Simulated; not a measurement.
All numbers below come from DFT PBE, scalar-relativistic, plane waves, PAW. Settings: cutoff 420 eV, Γ-centred meshes spaced at most about 0.3 Å⁻¹, and about 0.25 Å⁻¹ or finer for metals (2π included), Gaussian smearing. No spin polarisation.

All energies are static (0 K, no zero-point motion).

Question: Order these relaxed structures of As₂CO₃ by energy, lowest first, with the energy over the lowest of them.
1.

```
CELL_PARAMETERS angstrom
3.06577 0.00000 0.00000
0.00000 3.06577 0.00000
0.00000 0.00000 6.65642
ATOMIC_POSITIONS crystal
As 0.00000 0.50000 0.71447
As 0.50000 0.00000 0.28553
C 0.00000 0.00000 0.00000
O 0.50000 0.50000 0.00000
O 0.00000 0.50000 0.38088
O 0.50000 0.00000 0.61912
```

2.

```
CELL_PARAMETERS angstrom
4.09240 0.00000 0.00000
-2.04620 3.54412 0.00000
0.00000 0.00000 4.40265
ATOMIC_POSITIONS crystal
As 0.66667 0.33333 0.73026
As 0.33333 0.66667 0.26974
C 0.00000 0.00000 0.00000
O 0.00000 0.00000 0.50000
O 0.66667 0.33333 0.32626
O 0.33333 0.66667 0.67374
```

Answer: 1 (0 meV/atom), 2 (222 meV/atom). Forms: cell 1 P-4m2; cell 2 P-3m1. Counting O atoms around As and C (those within 1.25 times the shortest such distance or 1.15 times the sum of covalent radii, 1.27 where that leaves under three; the shortest distance is added where it exceeds 1.18 times the sum of covalent radii): cell 1 has As 7 from 2.2 Å, C 4 from 2.2 Å; cell 2 has As 1, C 2 from 2.2 Å. Both come from invented guesses. Even the lowest of the cells shown lies +0.51 eV/atom against the elements.

Weakly bound directions are ill-defined at this level, which has no dispersion term (P-3m1), and this can change margins and order among such cells. Cells relaxed within their symmetry can be saddle points. Some types were kept out of the candidates beforehand, so the set may lack a known form.
